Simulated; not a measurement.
MgCdTe2 as one 4-atom ordering (P-4m2) on the zincblende lattice: a band-structure calculation in a PAW code (PBE). The geometry is the r2SCAN minimum.

input.yaml:
```yaml
crystal:
  lattice:
    - [4.6129369645, 0.0, 0.0]
    - [0.0, 4.6129369645, 0.0]
    - [0.0, 0.0, 6.485755527]
  atoms:
    - { symbol: Mg, position: [0.0, 0.0, 0.0] }
    - { symbol: Te, position: [0.0, 0.5, 0.2443026743] }
    - { symbol: Cd, position: [0.5, 0.5, 0.5] }
    - { symbol: Te, position: [0.5, 0.0, 0.7556973257] }
kpoints:
  mp_grid: { grid: [6, 6, 4] }
  band_path:
    path:
      - [[0.0, 0.0, 0.0], [0.0, 0.5, 0.0], [0.5, 0.5, 4.388589775392e-34], [0.0, 0.0, 0.0], [9.469034638259e-52, 0.0, 0.5], [9.469034638259e-52, 0.5, 0.5], [0.5, 0.5, 0.5], [9.469034638259e-52, 0.0, 0.5]]
      - [[0.0, 0.5, 0.0], [9.469034638259e-52, 0.5, 0.5]]
      - [[0.5, 0.5, 4.388589775392e-34], [0.5, 0.5, 0.5]]
    npoints: 10
hamiltonian:
  xc: pbe
scf:
  occupations: { method: fermi_dirac, width: 0.02 }
  n_extra_bands: 5
output:
  forces: true
  stress: true
  eigenvalues: true
```

Command: `dft run input.yaml --threads 2 --pin off --max-ram 2211MiB --backend cpu --events-out ev --progress --plain --runs-dir out`.

The log, with set-up remarks and timings taken out:
```
Functional definition: PBE
Crystal: 4 atoms, lattice volume = 138.012 Å³
Basis set: ecut = 420 eV, 2717 PW (Γ)
Bands: 36, of which v1, the nominal top of the filled ones, is band 31 counted from 1 (30 counted from 0)
Symmetry: 8 space group operations
Space group: P-4m2 (ITA 115)
k-points: 30 of 144 (time reversal used)
preconditioner: auto → Resta (q_TF=auto, 2.388 Å⁻¹)  ε∞=3.7  [insulator: Δε(μ)=1.445 eV  σ=0.020 eV  ℏωp=16.1 eV]
Free energy (F): -24140.840893 eV
Fermi energy:    6.404662 eV
--- Forces (eV/Å), atoms counted from 1 ---
  atom   1  Mg      0.00000      0.00000      0.00000
  atom   2  Te      0.00000      0.00000    -0.03061
  atom   3  Cd      0.00000      0.00000      0.00000
  atom   4  Te      0.00000      0.00000      0.03061
--- Stress (GPa, compression-positive) ---
        0.875756       0.000000       0.000000
        0.000000       0.875756       0.000000
        0.000000       0.000000       0.868339
  P = ⅓ Tr σ = 0.8733 GPa (8.733 kbar)
```

Levels along the path, in eV from the valence top (v1 is the last filled band, c1 the first empty one):
```tsv
point	distance (1/Å)	v3	v2	v1	c1	c2	c3
Γ	0.00	-0.04	0.00	0.00	1.46	2.83	3.17
·	0.34	-1.24	-0.61	-0.13	2.74	3.37	4.62
X	0.68	-1.74	-0.74	-0.51	3.43	3.95	5.41
·	1.02	-1.59	-1.33	-1.25	3.30	3.64	3.74
M	1.36	-1.45	-1.45	-1.43	2.52	2.77	2.77
·	1.84	-1.75	-0.85	-0.83	3.31	3.67	4.61
Γ	2.33	-0.04	0.00	0.00	1.46	2.83	3.17
·	2.57	-0.95	-0.27	-0.27	2.40	3.13	3.40
Z	2.81	-1.03	-0.68	-0.68	3.16	3.64	3.76
·	3.15	-0.87	-0.73	-0.58	2.77	3.54	4.85
R	3.49	-0.64	-0.48	-0.45	2.03	2.97	5.15
·	3.83	-1.68	-0.99	-0.94	3.41	4.17	4.63
A	4.17	-1.90	-1.75	-1.75	4.47	4.67	4.67
·	4.65	-1.76	-0.67	-0.51	3.33	4.06	5.43
Z	5.13	-1.03	-0.68	-0.68	3.16	3.64	3.76
X	5.13	-1.74	-0.74	-0.51	3.43	3.95	5.41
·	5.33	-1.31	-0.73	-0.49	2.95	3.67	5.00
·	5.57	-0.67	-0.52	-0.46	2.07	2.99	5.17
R	5.62	-0.64	-0.48	-0.45	2.03	2.97	5.15
M	5.62	-1.45	-1.45	-1.43	2.52	2.77	2.77
·	5.76	-1.56	-1.52	-1.52	2.83	3.03	3.03
·	6.01	-1.86	-1.72	-1.72	4.15	4.29	4.29
A	6.10	-1.90	-1.75	-1.75	4.47	4.67	4.67
```

PBE gives a direct gap of 1.46 eV at Γ. Edges are sought over the mesh and the listed points. The mean pressure at these positions is +0.87 GPa, compression counted positive. The largest force is 0.03 eV/Å.

All values are calculated for a non-magnetic cell, which may be hypothetical.

Spin-orbit coupling is left out, which matters wherever the heavy atoms make up the band edges.

Wall-clock times with 4 atoms in the input: PBE band structure, 7.6 s; PBE relaxation, 16 s; r2SCAN relaxation, 34 s. They ran on 2 threads (processor not recorded). This isn't a like-for-like benchmark. The program was a development build.
